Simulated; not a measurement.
Input and command of a plane-wave DFT calculation:

```yaml
crystal:
  lattice:
    - [4.9603438879, 0.0, 0.0]
    - [0.0, 4.9603438879, 0.0]
    - [0.0, 0.0, 4.9603438879]
  atoms:
    - { symbol: Mo, position: [0.0, 0.5, 0.25] }
    - { symbol: Mo, position: [0.0, 0.5, 0.75] }
    - { symbol: Mo, position: [0.25, 1.0, 0.5] }
    - { symbol: Mo, position: [0.75, 0.0, 0.5] }
    - { symbol: Mo, position: [0.5, 0.75, 0.0] }
    - { symbol: Mo, position: [0.5, 0.25, 0.0] }
    - { symbol: As, position: [0.0, 1.0, 1.0] }
    - { symbol: As, position: [0.5, 0.5, 0.5] }
basis:
  ecutwfc: 420
kpoints:
  mp_grid: { grid: [6, 6, 6] }
hamiltonian:
  xc: pbe
scf:
  occupations: { method: gaussian, width: 0.1 }
output:
  forces: true
  stress: true
  eigenvalues: true
```

```bash
dft run input.yaml --threads 1 --pin off --max-ram 2560MiB --backend cpu --events-out ev --progress --plain --runs-dir out
```

Processor: Arm Neoverse V1, 1 thread, on a host shared with other jobs.

Q: How long does it run, and how much memory does it take?

A: About 10 s on 1 thread of Arm Neoverse V1, with other jobs on the host, peak memory 0.45 GiB. It solves 69 bands at 20 k points (the mesh reduced by the symmetry that the task leaves, which can be less than the crystal's) with about 2373 plane waves, in 7 SCF iterations.
